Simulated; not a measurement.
Theory: DFT PBE, scalar-relativistic, plane waves, PAW. Cutoff 420 eV, Γ-centred meshes of about 0.25 Å⁻¹ or finer for metals and 0.3 Å⁻¹ for insulators (2π included), Gaussian smearing. No spin polarisation.

Temperature and zero-point effects are left out.

Compare these two cells of HfZr4C3, each relaxed at this level.

1.

```
Zr Hf C
1.0
     1.66412    0.96078   13.30968
    -1.66412    0.96078   13.30968
     0.00000   -1.92156   13.30968
Zr Hf C
4 1 3
Direct
  0.80031 0.80031 0.80031
  0.40068 0.40068 0.40068
  0.19970 0.19970 0.19970
  0.59932 0.59932 0.59932
  0.00000 0.00000 0.00000
  0.09728 0.09728 0.09728
  0.50000 0.50000 0.50000
  0.90272 0.90272 0.90272
```

2.

```
Zr Hf C
1.0
     5.25731   -2.32936    0.00000
     5.25731    2.32936    0.00000
    -5.15893    0.00000    5.27830
Zr Hf C
4 1 3
Direct
  0.78187 0.78187 0.38324
  0.21813 0.21813 0.61676
  0.41022 0.41022 0.21710
  0.58978 0.58978 0.78290
  0.00000 0.00000 0.00000
  0.50000 0.50000 0.00000
  0.30063 0.30063 0.39898
  0.69937 0.69937 0.60102
```

Question: Which is lower in energy, and by how much?

Answer: Cell 2 is lower, by 25 meV/atom. Cell 1 has space group R-3m (No. 166), 16.0 Å³/atom and no gap on its mesh; cell 2 has space group C2/m (No. 12), 16.2 Å³/atom and no gap. Counting C atoms around Hf and Zr (those within 1.25 times the shortest such distance or 1.15 times the sum of covalent radii, 1.27 where that leaves under three; the shortest distance is added where it exceeds 1.18 times the sum of covalent radii; a slash parts the counts of unlike sites), cell 1 has Hf 2 from 3.9 Å, Zr 3/6 and cell 2 has Hf 4, Zr 3/4. Both come from trial cells of a structure search, whose lowest cell (R-3m, 16.2 Å³/atom) lies 45 meV/atom below the lower of the two.

The k mesh leaves some 4 meV/atom of noise in the energy of each metallic cell. Spin–orbit coupling, which can matter for Hf, is left out. Trial moments fell under 0.15 μB along the way in R-3m and C2/m; another start might hold them. Cells relaxed within their symmetry can be saddle points. Some structure types and database cells were kept out of the candidates from the start, so a known form may be missing.

Wall time of the runs with 8 atoms in the input, where recorded: PBE single point (2 runs), 43 to 52 s each; PBE cell relaxation (3 runs), 3.6 to 6.1 min each. They ran on one thread of Arm Neoverse V2. Launch command: `dft run input.yaml --threads 1 --pin off --max-ram 2560MiB --backend cpu --events-out ev --progress --plain --runs-dir out`. The times give a sense of scale, and aren't a controlled comparison. The hosts were shared with other jobs. The program was a development build.
